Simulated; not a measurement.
All numbers below come from DFT PBE, scalar-relativistic, plane waves, PAW. All cells share a 420 eV cutoff and Γ-centred k meshes spaced at most about 0.3 Å⁻¹ (about 0.25 or finer for metals, 2π included). No spin polarisation in the final relaxations.

These are static total energies at zero pressure.

Two forms of ZnCd₅O₆ were relaxed alike.

A.

```
CELL_PARAMETERS angstrom
3.34317 0.00000 0.00000
0.00000 3.34317 0.00000
0.00000 0.00000 14.02396
ATOMIC_POSITIONS crystal
Zn 0.50000 0.50000 0.50000
Cd 0.00000 0.00000 0.00000
Cd 0.50000 0.50000 0.17230
Cd 0.00000 0.00000 0.34102
Cd 0.00000 0.00000 0.65898
Cd 0.50000 0.50000 0.82770
O 0.00000 0.00000 0.17103
O 0.50000 0.50000 0.34794
O 0.00000 0.00000 0.50000
O 0.50000 0.50000 0.65206
O 0.00000 0.00000 0.82897
O 0.50000 0.50000 0.00000
```

B.

```
CELL_PARAMETERS angstrom
3.55248 0.00000 0.00000
0.00000 3.55248 0.00000
0.00000 0.00000 15.25382
ATOMIC_POSITIONS crystal
Zn 0.50000 0.50000 0.00000
Cd 0.00000 0.00000 0.84838
Cd 0.00000 0.00000 0.15162
Cd 0.50000 0.50000 0.32585
Cd 0.00000 0.00000 0.50000
Cd 0.50000 0.50000 0.67415
O 0.50000 0.00000 0.06443
O 0.00000 0.50000 0.23869
O 0.50000 0.00000 0.41291
O 0.00000 0.50000 0.58709
O 0.50000 0.00000 0.76131
O 0.00000 0.50000 0.93557
```

Task: Which form is favoured at zero pressure, and by what margin per atom?

Result: B is lower, by 31 meV/atom. A has Zn and Cd ordered on rock salt sites, space group P4/mmm (No. 123), 13.1 Å³/atom and no gap on its mesh; B has Zn and Cd ordered on zinc blende sites, space group P-4m2 (No. 115), 16.0 Å³/atom and no gap. Counting O atoms around Cd and Zn (those within 1.25 times the shortest such distance or 1.15 times the sum of covalent radii; a plus sign parts nearer from farther groups), A has Zn 2+4, Cd 6 and B has Zn 4, Cd 4. The lower one is the more open, so pressure narrows the difference. In A, Zn has 2 O at 2.13 Å and 4 O at 2.36 Å; Cd on a site of symmetry 4/mmm is surrounded by 6 O at 2.36–2.40 Å; around O on a site of symmetry 4mm lie 6 Cd at 2.36–2.40 Å; 5 more sites not described. In B, Zn is surrounded by 4 O at 2.03 Å; around Cd on a site of symmetry 2mm lie 4 O at 2.22 Å; O on its first site is surrounded by 2 Zn at 2.03 Å and 2 Cd at 2.22 Å; 4 more sites not described. Both come from invented guesses.

The zero gap of P4/mmm, P-4m2 may come from the functional, which often closes small gaps. Cells relaxed within their symmetry can be saddle points.

Time and hardware: of two of the runs behind this (PBE cell relaxation; inputs of 12 atoms), the shorter took 5.9 min of wall time and the longer 8.8 min, on one thread of AMD EPYC (Zen 3). Launch command: `dft run input.yaml --threads 1 --pin off --max-ram 2560MiB --backend cpu --events-out ev --progress --plain --runs-dir out`. The hosts were shared, and the program was a development build.
